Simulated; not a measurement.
**AlGa5P6 (zincblende [001] superlattice): the gap up the ladder of methods**

What gap does each level of theory give for AlGa5P6 (zincblende [001] superlattice), and in what time?

Program: an electronic-structure code. Level of theory: density functionals, hybrids and G0W0, plane waves, PAW. Results are calculated unless marked as measured.

## 1. Starting point

The cell holds 12 atoms: 5 Ga, 6 P and 1 Al. Cell: a = 3.853 Å, b = 3.853 Å, c = 16.310 Å, α = 90.0°, β = 90.0°, γ = 90.0°. It derives from GaP. Regions: GaP, 10 atoms (5 Ga and 5 P); AlP, 2 atoms (1 Al and 1 P). The structure's axis is c.

The structure was relaxed with PBEsol. The runs that relaxed it are not among those shown.

The logs state that the PAW files were generated under PBE.

## 2. PBEsol on the 6×6×2 mesh

Levels along a band path and on the mesh show where this functional puts the band edges.

This step: DFT, PBEsol, plane waves, PAW; PAW set soft_1.

File input.yaml:

```yaml
crystal:
  lattice:
    - [3.8531237475, 0.0, 0.0]
    - [0.0, 3.8531242371, 0.0]
    - [0.0, 0.0, 16.3099893427]
  atoms:
    - { symbol: Ga, position: [0.0, 0.0, 0.0423043212] }
    - { symbol: P, position: [0.5, 0.0, 0.1255139933] }
    - { symbol: Ga, position: [0.5, 0.5, 0.2086568098] }
    - { symbol: P, position: [0.0, 0.5, 0.2918236953] }
    - { symbol: Ga, position: [0.0, 0.0, 0.3749936069] }
    - { symbol: P, position: [0.5, 0.0, 0.4581635355] }
    - { symbol: Ga, position: [0.5, 0.5, 0.5413304302] }
    - { symbol: P, position: [0.0, 0.5, 0.6244731346] }
    - { symbol: Ga, position: [0.0, 0.0, 0.7076828748] }
    - { symbol: P, position: [0.5, 0.0, 0.7912031345] }
    - { symbol: Al, position: [0.5, 0.5, 0.8749937784] }
    - { symbol: P, position: [0.0, 0.5, 0.9587842388] }
kpoints:
  mp_grid: { grid: [6, 6, 2] }
  band_path:
    path:
      - [[0.0, 0.0, 0.0], [0.0, 0.5, 0.0], [0.5, 0.5, 0.0], [0.0, 0.0, 0.0], [0.0, 0.0, 0.5], [0.0, 0.5, 0.5], [0.5, 0.5, 0.5], [0.0, 0.0, 0.5]]
      - [[0.0, 0.5, 0.0], [0.0, 0.5, 0.5]]
      - [[0.5, 0.5, 0.0], [0.5, 0.5, 0.5]]
    npoints: 10
hamiltonian:
  xc: pbesol
  pseudopotentials: { kind: paw, paw: { folder: soft_1 }, xc_functional: pbe }
scf:
  occupations: { method: fermi_dirac, width: 0.02 }
  n_extra_bands: 8
output:
  eigenvalues: true
  forces: true
  stress: true
  write_density: true
  write_potential: true
  elf: true
  volumetric_format: npy
```

Launch:

```bash
$ dft run input.yaml --threads 3 --pin off --max-ram 92160MiB --backend cuda --events-out ev --progress --plain --runs-dir out --devices 1 --max-vram 13GiB
```

Numbers of over 12 decimals in the logs are rounded to 6 here.

What it wrote:

```text
Warning: the atoms were moved onto the symmetric positions of the space group found under crystal.symmetry.tolerance 1.0e-5 (fractional; no operation is sought that the atoms, as they stand in a round, miss by more than twice it, and no atom is moved by as much as it), and the run uses the moved positions. Before a round's move an operation carried an atom to 4.86e-6 Å from where it should land, the largest such dist [...]
scf.n_extra_bands = 8 over 49 filled bands (N_el = 98.0): the run solves 57 bands
GPUs: using 1 of 1 available (devices: 1).
Engine: dft, x86_64-unknown-linux-gnu
Pseudopotentials: kind: paw
Pseudopotential: Ga, paw, valence charge 13, recommended cutoff 420 eV (normal), soft_1/Ga.paw
Pseudopotential: P, paw, valence charge 5, recommended cutoff 420 eV (normal), soft_1/P.paw
Pseudopotential: Al, paw, valence charge 3, recommended cutoff 420 eV (normal), soft_1/Al.paw
Functional definition: PBEsol
  exchange = pbesol_x
  correlation = pbesol_c
device memory: the entry about to start is reckoned to put 3.7 GiB on a device that reports 45.3 GiB free (of which the cap on the GPU budget leaves the run 13.0 GiB)
GPU FFT provider: cuFFT
GPU libraries: cuBLAS 13.8.2, cuFFT 12.4.0, cuSOLVER 12.3.4
Crystal: 12 atoms, lattice volume = 242.147 Å³
Basis set: ecut = 420 eV, 4743 PW (Γ), exchange–correlation on 54×54×240 points (8 copies of the dense FFT grid, shifted against one another)
Bands: 57, of which v1, the nominal top of the filled ones, is band 49 counted from 1 (48 counted from 0)
Symmetry: 8 space group operations
Space group: P-4m2 (ITA 115), of the structure as read, at distance tolerance 6.2e-5 Å
k-points: 20 of 72
Non-local potential: Ga, projectors of the file, l = 0: 2, l = 1: 2, l = 2: 3, l = 3: 1
Non-local potential: P, projectors of the file, l = 0: 2, l = 1: 2, l = 2: 1
Non-local potential: Al, projectors of the file, l = 0: 2, l = 1: 2, l = 2: 1
PAW form: soft (Blöchl's): semilocal exchange-correlation on the pseudo side does not see the compensation charge
PAW frozen core: Ga, regenerated for the run's functional, and the local potential with it (the file was generated under x = pbe(κ = 0.804, μ = 0.219515), c = pbe(β = 0.066725))
PAW frozen core: P, regenerated for the run's functional, and the local potential with it (the file was generated under x = pbe(κ = 0.804, μ = 0.219515), c = pbe(β = 0.066725))
PAW frozen core: Al, regenerated for the run's functional, and the local potential with it (the file was generated under x = pbe(κ = 0.804, μ = 0.219515), c = pbe(β = 0.066725))
PAW one-centre angular grid: Ga, 590 points (default); XC on 64 Gauss nodes
PAW one-centre angular grid: P, 110 points (default); XC on 64 Gauss nodes
PAW one-centre angular grid: Al, 110 points (default); XC on 64 Gauss nodes
Initial density: superposition of atomic densities (chi_scale 0.1, normalization cell, long waves kept (reshape's long-wave potential 0.01 eV rms))
Initial wavefunctions: pseudopotential atomic-orbital guess
GPU buffer pool allocated for 87480 grid points (all kernels)
GPU transforms: local potential and band sums: pruned to the plane-wave sphere, on 25×25×120
Functional: x = pbesol(κ = 0.804, μ = 0.123457), c = pbesol(β = 0.046)
SCF iter   1: F=—  HF=-23687.113165 eV  |F-HF|=—  |Δ(HF+E_count)|=         —  Δρ=4.55e-2  dr2=4.14e0  ethr=3.10e-3  ⟨swp⟩=9.0  Hψ=5039  notcnv=0
preconditioner: auto → Resta (q_TF=auto, 2.346 Å⁻¹)  ε∞=4.4  [insulator: Δε(μ)=1.783 eV  Ē_g=12.829 eV  σ=0.020 eV  W_gap=1.00  n_scr=60 (ndim 8)  ℏωp=23.6 eV  f_vac=0.000  D(μ)=0.00/eV (n_scr^D=0)  ε∞_Penn≈4.4]
SCF iter   2: F=—  HF=-23686.258692 eV  |F-HF|=—  |Δ(HF+E_count)|=   8.54e-1  Δρ=2.55e-2  dr2=1.20e0  ethr=3.10e-3  ⟨swp⟩=2.3  Hψ=1759  notcnv=0  defer=40
SCF iter   3: F=—  HF=-23686.018743 eV  |F-HF|=—  |Δ(HF+E_count)|=   2.40e-1  Δρ=4.24e-3  dr2=4.96e-2  ethr=1.22e-3  ⟨swp⟩=3.5  Hψ=2217  notcnv=0  defer=40
SCF iter   4: F=—  HF=-23685.996313 eV  |F-HF|=—  |Δ(HF+E_count)|=   2.24e-2  Δρ=2.06e-3  dr2=1.25e-2  ethr=5.06e-5  ⟨swp⟩=3.9  Hψ=2353  notcnv=0  defer=41
SCF iter   5: F=—  HF=-23685.993610 eV  |F-HF|=—  |Δ(HF+E_count)|=   2.70e-3  Δρ=7.57e-4  dr2=1.58e-3  ethr=1.27e-5  ⟨swp⟩=2.0  Hψ=2420  notcnv=0  defer=40
SCF iter   6: F=—  HF=-23685.995220 eV  |F-HF|=—  |Δ(HF+E_count)|=   1.61e-3  Δρ=1.38e-4  dr2=1.55e-4  ethr=1.61e-6  ⟨swp⟩=2.2  Hψ=1722  notcnv=0  defer=40
SCF iter   7: F=—  HF=-23685.995080 eV  |F-HF|=—  |Δ(HF+E_count)|=   1.40e-4  Δρ=4.13e-5  dr2=1.58e-5  ethr=1.58e-7  ⟨swp⟩=3.0  Hψ=2235  notcnv=0  defer=40
SCF iter   8: F=—  HF=-23685.995364 eV  |F-HF|=—  |Δ(HF+E_count)|=   2.84e-4  Δρ=1.65e-5  dr2=4.74e-7  ethr=1.61e-8  ⟨swp⟩=2.1  Hψ=1352  notcnv=0  defer=40
SCF iter   9: F=-23685.995365 eV  HF=-23685.995365 eV  |F-HF|=7.53e-10  |Δ(HF+E_count)|=   1.00e-6  Δρ=4.10e-6  dr2=5.98e-8  ethr=1.02e-10  ⟨swp⟩=20.2  Hψ=9655  notcnv=0
SCF 1 converged in 9 iterations: F = -23685.995365 eV  dr2 = 5.98e-8
[...]
device memory: the entry about to start is reckoned to put 4.0 GiB on a device that reports 44.7 GiB free (of which the cap on the GPU budget leaves the run 13.0 GiB)
NSCF: frozen V_eff on 93 k-points
SCF converged after 9 iterations
Free energy (F): -23685.995365 eV
Harris-Foulkes:  -23685.995365 eV  (|F-HF|=7.53e-10)
Internal energy: -23685.995365 eV  (E = F + TS)
E sigma→0 (E₀):  -23685.995365 eV
Fermi energy:    7.411359 eV
--- Per-component energies (eV) ---
  E_band       = -307.908694
  E_kinetic    = 995.890242
  E_local      = -9889.212950  (includes V_loc(G=0)·N_el)
  E_nonlocal   = -252.929591
  E_hartree    = 5802.518615
  E_xc         = -785.460618
  E_vxc        = -677.280996  (∫ρ·V_xc dr)
  E_paw        = -13478.853144  (= ΣΔE_a)
  E_vpaw       = -2089.394862  (= ΣTr[D̂ρ^β])
  E_aug_tail   = -0.001052  (compensation charges beyond the density's cutoff)
  E_ewald      = -6082.557480
  E_core_change = 4.610611  (= ΣΔE_core)
  E_smearing   = -0.000000  (= −TS)
  E_closure    = 0.000000  (closes the sum)
  Σ components = -23685.995365   (vs F -23685.995365, Δ=0.00e0)
--- Forces (eV/Å), atoms counted from 1 ---
  atom   1  Ga    -0.00000000     0.00000000    -0.00084809
  atom   2  P      0.00000000     0.00000000    -0.00036257
  atom   3  Ga     0.00000000     0.00000000     0.00010158
  atom   4  P      0.00000000     0.00000000     0.00003973
  atom   5  Ga     0.00000000     0.00000000     0.00000000
  atom   6  P      0.00000000     0.00000000    -0.00003973
  atom   7  Ga     0.00000000     0.00000000    -0.00010158
  atom   8  P      0.00000000     0.00000000     0.00036257
  atom   9  Ga    -0.00000000     0.00000000     0.00084809
  atom  10  P      0.00000000     0.00000000     0.00095635
  atom  11  Al     0.00000000     0.00000000     0.00000000
  atom  12  P      0.00000000     0.00000000    -0.00095635
  max |Σ_I F_I| component: 8.08e-28 eV/Å
--- Stress (GPa, compression-positive) ---
       -0.006568       0.000000       0.000000
        0.000000      -0.006568       0.000000
        0.000000       0.000000      -0.008324
  P = ⅓ Tr σ = -0.0072 GPa (-0.072 kbar)
--- Band table (eV; the first three rows and the last of 20) ---
  k-point 0: bands = [... 45 lower, 5.7707, 6.6929, 6.6974, 6.6974, 8.1574, 8.3598, 8.4039, 8.4214, ... 4 higher]
  k-point 1: bands = [... 45 lower, 6.3085, 6.3085, 6.4447, 6.4447, 8.1073, 8.2443, 8.7443, 8.7801, ... 4 higher]
  k-point 2: bands = [... 45 lower, 5.8739, 5.9242, 6.0689, 6.5937, 8.5110, 8.9627, 9.0573, 9.3984, ... 4 higher]
  k-point 19: bands = [... 45 lower, 3.8158, 3.8572, 3.8749, 3.8749, 8.6175, 8.6175, 8.8039, 8.8409, ... 4 higher]
```

Run time: 11 s. Hardware: 1 × NVIDIA H100 80GB HBM3 (shared by 6 runs) with 3 threads of AMD EPYC 7R13 (Zen 3), shared host; peak memory 1.1 GiB.

Numbers from this step:

* pressure: -0.007153 GPa
* filled bands: 49
* gap: 1.410 eV
* valence top at: Γ
* conduction bottom at: Z
* least direct gap: 1.460 eV

Over mesh and path the gap is 1.410 eV, from k = Γ to k = (0.000, 0.000, 0.500). The least direct gap found is 1.460 eV, at k = Γ. The program's warnings for this run: structure snapped to symmetry.

## 3. PBEsol+SOC on the 6×6×2 mesh

This run has two-component orbitals with spin-orbit coupling.

This step: DFT, PBEsol with spin-orbit coupling, plane waves, PAW; PAW set soft_1.

input.yaml, as its differences from that of step 2:

```diff
@@ -22,12 +22,18 @@
     path:
-      - [[0.0, 0.0, 0.0], [0.0, 0.5, 0.0], [0.5, 0.5, 0.0], [0.0, 0.0, 0.0], [0.0, 0.0, 0.5], [0.0, 0.5, 0.5], [0.5, 0.5, 0.5], [0.0, 0.0, 0.5]]
-      - [[0.0, 0.5, 0.0], [0.0, 0.5, 0.5]]
-      - [[0.5, 0.5, 0.0], [0.5, 0.5, 0.5]]
-    npoints: 10
+      - [0.0, 0.0, 0.0]
+      - [0.0, 0.5, 0.0]
+      - [0.5, 0.5, 0.0]
+      - [0.0, 0.0, 0.5]
+      - [0.0, 0.5, 0.5]
+      - [0.5, 0.5, 0.5]
+    npoints: 1
 hamiltonian:
   xc: pbesol
-  pseudopotentials: { kind: paw, paw: { folder: soft_1 }, xc_functional: pbe }
+  pseudopotentials: { kind: paw_fr, paw: { folder: soft_1 }, xc_functional: pbe }
 scf:
-  occupations: { method: fermi_dirac, width: 0.02 }
-  n_extra_bands: 8
+  occupations: { method: fixed }
+  n_extra_bands: 16
+magnetization:
+  noncollinear: true
+  spin_orbit: true
 output:
@@ -36,5 +42 @@
   stress: true
-  write_density: true
-  write_potential: true
-  elf: true
-  volumetric_format: npy
```

What it wrote:

```text
[...]
GPUs: using 1 of 1 available (devices: 1).
[...]
non-collinear run that drives no moment, with spin-orbit: no starting moment large enough to seed its density (crystal.atoms[].spin), no starting occupations that ask for one, no magnetisation constraint and no magnetic field, so the semilocal B_xc is pinned to zero
[...]
GPU FFT provider: cuFFT
GPU libraries: cuBLAS 13.8.2, cuFFT 12.4.0, cuSOLVER 12.3.4
Crystal: 12 atoms, lattice volume = 242.147 Å³
Basis set: ecut = 420 eV, 4743 PW (Γ), exchange–correlation on 54×54×240 points (8 copies of the dense FFT grid, shifted against one another)
Bands: 114, of which v1, the nominal top of the filled ones, is band 98 counted from 1 (97 counted from 0)
Symmetry: 8 space group operations + 8 with time reversal
[...]
k-points: 20 of 72
[...]
atom   8  P      0.00000000     0.00000000     0.00033526
  atom   9  Ga     0.00000000     0.00000000     0.00074115
  atom  10  P      0.00000000     0.00000000    -0.00012790
  atom  11  Al     0.00000000     0.00000000     0.00000000
  atom  12  P      0.00000000     0.00000000     0.00012790
  max |Σ_I F_I| component: 9.69e-27 eV/Å
--- Stress (GPa, compression-positive) ---
       -0.020036       0.000000       0.000000
        0.000000      -0.020036       0.000000
        0.000000       0.000000      -0.021685
  P = ⅓ Tr σ = -0.0206 GPa (-0.206 kbar)
--- Band table (eV; the first three rows and the last of 20) ---
  k-point 0: bands = [... 94 lower, 6.7212, 6.7212, 6.7239, 6.7239, 8.1571, 8.1571, 8.3596, 8.3596, ... 12 higher]
  k-point 1: bands = [... 94 lower, 6.4263, 6.4263, 6.4655, 6.4655, 8.1071, 8.1071, 8.2442, 8.2442, ... 12 higher]
  k-point 2: bands = [... 94 lower, 6.0601, 6.0753, 6.5928, 6.5962, 8.5103, 8.5112, 8.9622, 8.9624, ... 12 higher]
  k-point 19: bands = [... 94 lower, 3.8732, 3.8732, 3.8810, 3.8810, 8.6099, 8.6099, 8.6236, 8.6236, ... 12 higher]
[key lines of the parts left out:]
SCF converged after 11 iterations
Magnetization: |M| = 0.0000 μB,  M = (+0.0000, +0.0000, +0.0000) μB
Free energy (F): -23686.396352 eV
Fermi energy:    6.723854 eV
```

The job ended after 16 s (1 × NVIDIA H100 80GB HBM3 (shared by 6 runs) with 3 threads; peak memory 1.1 GiB; 9.9 s of CPU time).

Numbers from this step:

| Property | Result |
| --- | --- |
| pressure | -0.02059 GPa |
| gap | 1.383 eV |
| valence top at | Γ |
| conduction bottom at | Z |
| least direct gap | 1.433 eV |

Over mesh and listed points the gap is 1.383 eV, from k = Γ to k = (0.000, 0.000, 0.500). The least direct gap found is 1.433 eV, at k = Γ. PBEsol+SOC against PBEsol: 1.383 − 1.410 = −0.027 eV, with the same mesh, set of files (read in its fully relativistic form for the spin-orbit run) and cutoff, and both edges at the same k points. The spin-orbit run sees mesh and listed points alone, so its gap is an upper bound: the coupling can move an edge off these points, the more so as this crystal has no centre of inversion, and the change over the zone, its sign included where it is small, is not known. The program's warnings for this run: structure snapped to symmetry.

## 4. HSE06 on the 4×4×2 mesh

HSE06 mixes in a quarter of exact exchange at short range.

This step: DFT, HSE06, plane waves, PAW; PAW set soft_1.

input.yaml, as its differences from that of step 3:

```diff
@@ -19,3 +19,3 @@
 kpoints:
-  mp_grid: { grid: [6, 6, 2] }
+  mp_grid: { grid: [4, 4, 2] }
   band_path:
@@ -30,13 +30,8 @@
 hamiltonian:
-  xc: pbesol
-  pseudopotentials: { kind: paw_fr, paw: { folder: soft_1 }, xc_functional: pbe }
+  xc: hse06
+  pseudopotentials: { kind: paw, paw: { folder: soft_1 } }
 scf:
   occupations: { method: fixed }
-  n_extra_bands: 16
-magnetization:
-  noncollinear: true
-  spin_orbit: true
+  n_extra_bands: 8
 output:
   eigenvalues: true
-  forces: true
-  stress: true
```

What it wrote:

```text
[...]
GPUs: using 1 of 1 available (devices: 1).
[...]
davidson cushion auto → on  (no smearing: the cushion is to keep the highest requested band from converging to the state above it; pin scf.eigensolver.cushion to override)
[...]
GPU FFT provider: cuFFT
GPU libraries: cuBLAS 13.8.2, cuFFT 12.4.0, cuSOLVER 12.3.4
Crystal: 12 atoms, lattice volume = 242.147 Å³
Basis set: ecut = 420 eV, 4743 PW (Γ)
[...]
E sigma→0 (E₀):  -23998.280639 eV
Fermi energy:    6.355458 eV
[...]
--- Band table (eV; the first three rows and the last of 12) ---
  k-point 0: bands = [... 45 lower, 5.3585, 6.3360, 6.3360, 6.3555, 8.5981, 8.8419, 8.9062, 8.9648, ... 4 higher]
  k-point 1: bands = [... 45 lower, 5.9281, 5.9281, 6.0785, 6.0785, 8.5660, 8.7038, 9.2707, 9.2962, ... 4 higher]
  k-point 2: bands = [... 45 lower, 5.4405, 5.5622, 5.5936, 6.0630, 9.2728, 9.4876, 9.6694, 9.8055, ... 4 higher]
  k-point 11: bands = [... 45 lower, 3.2624, 3.2624, 3.3136, 3.3136, 9.0633, 9.0633, 9.2884, 9.2884, ... 4 higher]
[key lines of the parts left out:]
Free energy (F): -23998.280639 eV
```

It took 43 s on 1 × NVIDIA H100 80GB HBM3 (shared by 6 runs) with 3 threads; peak memory 1.6 GiB.

This step gave:

- gap: 2.211 eV
- valence top at: Γ
- conduction bottom at: Z
- least direct gap: 2.243 eV
- exact-exchange fraction: 0.25

Over mesh and listed points the gap is 2.211 eV, from k = Γ to k = (0.000, 0.000, 0.500). The least direct gap found is 2.243 eV, at k = Γ. HSE06 against PBEsol: 2.211 − 1.410 = +0.801 eV. The runs also differ in mesh (6×6×2 and 4×4×2), so how much of this comes from the functional alone is not known. The program's warnings for this run: structure snapped to symmetry.

(Part 1 of 2 ends here.)

[Paths, hosts, dates, memory and timing lines, banners, echoed tables and standing remarks are left out of the program output.]

[Logs are printed without paths, hosts, clocks, repeated set-up lines and the standing remarks that a program may print on its own settings, such as how far it seeks lower states.]

[Runs of the session that timed out or met a known fault of the program may be left out.]

[Cells called generated may have been cut or substituted from an entry of the Crystallography Open Database or the Materials Project.]

[Hosts, paths, dates, database ids (printed as entryN), source tags and the programs' standing remarks are cut or masked in the printed files.]

[Where an RPA ε∞ is given, it is that of the G0W0 mesh and is not shown converged in it. Names of k-points follow the symmetry that the program found, which can be lower than the space group named. Band edges on a path are those of the sampled points; other points can move an edge, and change direct to indirect where valleys lie close.]

[Hybrid gaps are those of their k-mesh and are not shown converged in it.]
